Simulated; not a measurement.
**Field gradients at the nuclei in Mo₂C under strain**

The cell is an entry of the Crystallography Open Database (COD), relaxed with PBE at fixed cell and then changed (z compressed by 1 %, ions relaxed).

```
Mo C
1.0
     4.73500    0.00000    0.00000
     0.00000    6.02500    0.00000
     0.00000    0.00000    5.15790
Mo C
8 4
Direct
  0.24519 0.12233 0.07984
  0.25481 0.37767 0.57984
  0.74519 0.37767 0.92016
  0.75481 0.12233 0.42016
  0.75481 0.87767 0.92016
  0.74519 0.62233 0.42016
  0.25481 0.62233 0.07984
  0.24519 0.87767 0.57984
  0.00000 0.37730 0.25000
  0.50000 0.12270 0.75000
  0.00000 0.62270 0.75000
  0.50000 0.87730 0.25000
```

Sites (sets of like atoms) are named by element and the number of their first atom in this list.

Computed with an electronic-structure code: DFT, PBE, plane waves and PAW, scalar-relativistic, 420 eV cutoff, Γ-centred 9×7×9 k-points, Fermi–Dirac smearing 0.05 eV.

V_zz is the principal component of the electric field gradient with the largest magnitude, η = (V_xx − V_yy)/V_zz and C_Q = eQV_zz/h.

Mo-95: I = 5/2, Q = -22.00 mb. Nuclear quadrupole moments: year-2017 set (Pyykkö).

```csv
site,atoms (order as listed),first shell,"V_xx, V_yy, V_zz (10²¹ V/m²)",η,C_Q (MHz)
Mo,"1, 2, 3, 4, 5, 6, …",3 C at 2.09–2.12 Å,"1.30, 4.62, -5.92",0.56,3.15
C,"9, 10, 11, 12",6 Mo at 2.09–2.12 Å,"0.038, 0.21, -0.25",0.70,–
```

C has no stable isotope with a ground-state quadrupole moment in the table, so no C_Q is given.

With no gap above 0.1 eV, as in a metal, the gradients can converge slowly in k. Without spin–orbit coupling (the program notes it for Mo) the gradients can shift by some per cent, and by up to a factor of two, as the program warns. At this changed cell the PBE pressure is 6 GPa.

The relaxation (2 steps) took 16 s of wall time (61 s of CPU time) and 1.3 GiB at its peak, on 4 threads of Intel Xeon 6975P-C (Granite Rapids) (x86_64; 16 cores open to the job, memory cap 8.0 GiB, no GPU), a shared host with a load of 0.1 a core.
